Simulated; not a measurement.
The calculation used DFT PBE, scalar-relativistic, plane waves, PAW, and for the lanthanide a 4f-in-core norm-conserving potential. All cells share a 770 eV cutoff and Γ-centred k meshes spaced at most about 0.3 Å⁻¹ (about 0.25 or finer for metals, 2π included). No spin polarisation in the final relaxations.

All energies are static (0 K, no zero-point motion). All come from trial cells, and lower structures may exist.

Task: Order these relaxed structures of ErAgC by energy, lowest first, with the energy over the lowest of them.
1. Space group P4/mmm (No. 123), tetragonal, a = 3.479 Å, c = 4.291 Å. Around Er lie 4 C at 2.46 Å, 8 Ag at 3.26 Å and 4 Er at 3.48 Å; around Ag lie 2 C at 2.15 Å, 8 Er at 3.26 Å and 4 Ag at 3.48 Å; C is surrounded by 2 Ag at 2.15 Å and 4 Er at 2.46 Å.
2. Space group P-6m2 (No. 187), hexagonal, a = 3.864 Å, c = 3.747 Å. Around Er lie 6 Ag at 2.91 Å, 6 C at 2.91 Å and 8 Er at 3.75–3.86 Å; Ag is surrounded by 3 C at 2.23 Å and 6 Er at 2.91 Å; around C lie 3 Ag at 2.23 Å and 6 Er at 2.91 Å.
3. Space group P4/nmm (No. 129), tetragonal, a = 3.739 Å, c = 6.865 Å. Er has 1 C at 2.37 Å, 4 C at 2.66 Å, 4 Ag at 3.04 Å, 4 Er at 3.36 Å and 4 Er at 3.74 Å; Ag is surrounded by 4 Ag at 2.64 Å, 4 C at 2.82 Å and 4 Er at 3.04 Å; around C lie 1 Er at 2.37 Å, 4 Er at 2.66 Å and 4 Ag at 2.82 Å.
4. Space group P-6m2 (No. 187), hexagonal, a = 4.008 Å, c = 4.101 Å. Er is surrounded by 3 C at 2.31 Å, 6 Ag at 3.09 Å and 8 Er at 4.01–4.10 Å; Ag is surrounded by 6 C at 3.09 Å and 6 Er at 3.09 Å; C is surrounded by 3 Er at 2.31 Å and 6 Ag at 3.09 Å.

Result: 1 (0 meV/atom), 3 (193 meV/atom), 2 (351 meV/atom), 4 (587 meV/atom). Forms: 1 P4/mmm; 3 P4/nmm; 2 P-6m2; 4 P-6m2. Counting C atoms around Ag and Er (those within 1.25 times the shortest such distance or 1.15 times the sum of covalent radii, 1.27 where that leaves under three; a plus sign parts nearer from farther groups; the shortest distance is added where it exceeds 1.18 times the sum of covalent radii): cell 1 has Er 4, Ag 2; cell 3 has Er 1+4, Ag 4 from 2.8 Å; cell 2 has Er 6, Ag 3; cell 4 has Er 3, Ag 6 from 3.1 Å. Even the lowest lies +0.07 eV/atom against the elements.

Cells relaxed within their symmetry can be saddle points. Some types were kept out of the candidates beforehand, so the set may lack a known form.

The lanthanide is trivalent by construction, without f bands, f moments or other valences. The reference runs of the other elements, and any phases without the lanthanide, used 420 eV, which shifts energies against them by under 10 meV/atom. The lanthanide's reference is the lowest of its hcp, dhcp and fcc cells.

Time and hardware: 4 of the runs behind this (PBE cell relaxation; inputs of 3 to 6 atoms) took 2.2 to 6.2 min of wall time each, on one thread of Arm Neoverse V2. Launch command: `dft run input.yaml --threads 1 --pin off --max-ram 2560MiB --backend cpu --events-out ev --progress --plain --runs-dir out`. The hosts were shared, and the program was a development build.
